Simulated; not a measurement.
**SrLi2GeS4: a short molecular-dynamics run**

A trajectory of SrLi2GeS4, a randomly packed cell with 16 atoms that was not relaxed first: 40 steps of 1 fs under a Nosé-Hoover thermostat at 300 K.

Method: DFT revPBE, plane waves, PAW, scalar-relativistic, no spin polarisation.

### Step 1. The starting structure

The cell holds 16 atoms (Ge2Li4S8Sr2): a = 5.677 Å, b = 7.142 Å, c = 8.806 Å, α = 95.26°, β = 80.91°, γ = 93.51°.

Coordinates:

```xyz
16
Lattice="5.5791 -0.0176 1.0484 -0.4321 7.1285 0.0494 -0.2329 -0.8836 8.7582" Properties=species:S:1:pos:R:3 pbc="T T T"
Ge    1.7604    0.2803    8.8832
Ge    5.2585    1.3905    2.5961
S     2.0882    4.2495    6.3194
S     0.0912    1.7206    4.1700
S     2.7267    0.6112    5.3806
S     0.1614    6.3754    2.6323
S     0.6304    6.3177    6.7053
S     3.4049    6.4617    1.8401
S     4.1807    2.9430    6.8007
S     3.1179    5.6679    8.1278
Sr    3.7182    3.9855    3.6651
Sr    1.3799    4.3030    0.7702
Li    2.3211    1.2216    2.8375
Li    0.8532    1.8763    6.7169
Li    4.0515    1.9944    9.2770
Li    4.3743    6.2166    5.8957
```

### Step 2. Dynamics

Input file input.yaml:

```yaml
crystal:
  lattice:
    - [5.57906, -0.017627, 1.048438]
    - [-0.432125, 7.12848, 0.049358]
    - [-0.232874, -0.883608, 8.758223]
  atoms:
    - { symbol: Ge, position: [0.368426, 0.160383, 0.969264] }
    - { symbol: Ge, position: [0.967041, 0.219692, 0.179418] }
    - { symbol: S, position: [0.454613, 0.679467, 0.663287] }
    - { symbol: S, position: [0.059049, 0.299446, 0.467363] }
    - { symbol: S, position: [0.52375, 0.155306, 0.55078] }
    - { symbol: S, position: [0.1127, 0.929561, 0.281819] }
    - { symbol: S, position: [0.219364, 0.977764, 0.733828] }
    - { symbol: S, position: [0.68694, 0.923368, 0.122663] }
    - { symbol: S, position: [0.816196, 0.498666, 0.675977] }
    - { symbol: S, position: [0.663879, 0.901296, 0.843463] }
    - { symbol: Sr, position: [0.726752, 0.601563, 0.328085] }
    - { symbol: Sr, position: [0.296656, 0.610439, 0.048988] }
    - { symbol: Li, position: [0.443246, 0.2059, 0.269756] }
    - { symbol: Li, position: [0.211332, 0.355412, 0.739619] }
    - { symbol: Li, position: [0.797394, 0.400936, 0.961517] }
    - { symbol: Li, position: [0.88064, 0.943978, 0.562426] }
kpoints:
  mp_grid: { grid: [3, 2, 2] }
magnetization:
  spin_polarized: false
scf:
  occupations: { method: gaussian, width: 0.1 }
hamiltonian:
  pseudopotentials: { kind: paw }
  xc: revpbe
basis:
  ecutwfc: 420
  xc_grid: 4
md:
  timestep: 1.0
  n_steps: 40
  ensemble: nvt_nose_hoover
  temperature: 300.0
  initial_velocities: maxwell_boltzmann
  seed: 739246
```

The run is started by

```console
> dft run input.yaml --threads 2 --pin off --max-ram 2560MiB --backend cpu --events-out ev --progress --plain --runs-dir out
```

What does the calculation give? Wanted: temperature, first and last step; temperature, second half; potential energy, second half; largest change of the conserved energy; mean square displacement, second half.

The runs gave:

| quantity | value |
| --- | --- |
| length | 40 steps of 1 fs |
| temperature, first and last step | 300 and 1903 K |
| temperature, second half | mean 1805 K, from 1301 to 1990 K |
| potential energy, second half | -209 meV/atom from the start |
| largest change of the conserved energy | 0.12 meV/atom |
| mean square displacement, second half | Li 0.259, S 0.067, Ge 0.020, Sr 0.015 Å² |

What this shows: Against a set 300 K the second half averages 1805 K, going from 1301 to 1903 K over that half; the potential energy of that half lies 209 meV/atom under the start, so the atoms have moved to lower-lying arrangements, and the energy set free heats the cell. The conserved energy strays from its start by at most 0.12 meV/atom, under 0.1 % of the mean kinetic energy, so a step of 1 fs is short enough over this time. Over the second half Li atoms stand 0.5 Å (root mean square) from where they began, and the farthest move is 0.9 Å. Settings off the usual here: basis.xc_grid, hamiltonian.xc. A run of 40 fs with 16 atoms shows the motion but fixes no equilibrium value.

Time and hardware: the run behind this (16 atoms in its input) took 5.1 min of wall time on 2 threads of Arm Neoverse V1, with a peak memory of 0.98 GiB. The host was shared, and the program was a development build.
